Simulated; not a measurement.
## LaTiO₃ (perovskite structure)

The computed numbers are results of PBE+U (U_eff = 3 eV on Ti 3d), scalar-relativistic (collinear spin) in a plane-wave PAW code at 420 eV, Γ-centred 6×6×6 mesh, 0.05 eV Gaussian smearing. The datasets are the program's generated set soft_2.

```xyz
5
Lattice="3.9944 0.0000 0.0000 0.0000 3.9944 0.0000 0.0000 0.0000 3.9944" Properties=species:S:1:pos:R:3 pbc="T T T"
La    0.0000    0.0000    0.0000
Ti    1.9972    1.9972    1.9972
O     0.0000    1.9972    1.9972
O     1.9972    1.9972    0.0000
O     1.9972    0.0000    1.9972
```

The start was a prototype's sites filled with these elements; the Crystallography Open Database holds the compound in this structure. The ideal cubic cell shuts out tilts of the octahedra, which such structures often take.

Magnetic state: ferromagnetic, site spin moments La 0.10; Ti 0.60 μB.

The run above is the reference. The same cell was run again with other input settings; several of them aren't fit for production, so the rows show the settings' effect and aren't properties of the material.

```tsv
keys changed	outcome	ΔE (meV/atom)	P (GPa)	gap on the mesh (eV)	cell moment (μB)	largest force component (eV/Å)	SCF iterations	rough core-seconds	new warnings
none (reference)	converged	0.0	-0.1	metal	0.98	0.000	–	–	–
hamiltonian.hubbard: {"sites": [{"species": "Ti", "l": "d", "u_eff": 3.0}]} → {"sites": [{"species": "La", "l": "f", "u_eff": 1.0}], "double_counting": "amf"}	converged	–	-5.2	metal	0.00	0.000	97	80	magnetization residual over threshold; seeded moment not kept
hamiltonian.hubbard: {"sites": [{"species": "Ti", "l": "d", "u_eff": 3.0}]} → {"sites": [{"species": "La", "l": "f", "u_eff": 8.0}], "double_counting": "amf"}; basis.xc_grid: 2	converged	–	-2.8	metal	0.83	0.000	32	29	–
basis.ecutrho_ratio: 4 → 8; hamiltonian.pseudopotentials: {"kind": "nc"}	converged	–	-3.2	metal	0.00	0.000	16	15	cutoff below recommended; seeded moment not kept
hamiltonian.hubbard: {"sites": [{"species": "Ti", "l": "d", "u_eff": 3.0}]} → {"sites": [{"species": "La", "l": "f", "u_eff": 4.0}], "double_counting": "fll"}; scf.mixing.preconditioner: "kerker"	converged	–	-4.3	metal	0.00	0.000	22	29	seeded moment not kept
scf.lower_state_search: "standard"	converged	0.0	-0.1	metal	0.98	0.000	57	400	reached outside group
scf.lower_state_search: "light"	converged	0.0	-0.1	metal	0.98	0.000	46	400	reached outside group
```

ΔE is the energy with the smearing extrapolated to zero. It is left out where the change alters the Hamiltonian or the spin treatment. The varied runs start from atomic densities (corrected by the program's trained start where that serves), with the default search for lower states unless a row changes it, while the reference went on from a saved state, so a magnet may end in another state whatever the setting.

Question: What happens with these changes: kpoints.mp_grid.shift: [0.5, 0.5, 0.5]?

Answer: outcome converged, ΔE (meV/atom) -0.1, P (GPa) -0.1, gap on the mesh (eV) metal, cell moment (μB) 0.96, largest force component (eV/Å) 0.000, SCF iterations 44, rough core-seconds 300, new warnings reached outside group.

Other pseudopotential files need their own cutoff; where it is too low, pressure and moments show the cutoff and not the files.

2 further runs (cut off, refused for memory, with changed atoms or starts, or in doubt) are left out.

Of the reference: Open d and f shells can converge to several self-consistent states; this is the one that the run reached. Spin–orbit coupling, which matters for such heavy elements, is left out. The order of the orbitals lowers the symmetry, along an axis that is one of several equivalent ones. Site moments are of spin, integrated over atomic spheres. Only parallel moments were tried, so the real magnetic order may be another. The relaxed cell is 6 % larger in volume than the cell of this structure in the Crystallography Open Database (12.05 Å³/atom, 1954).
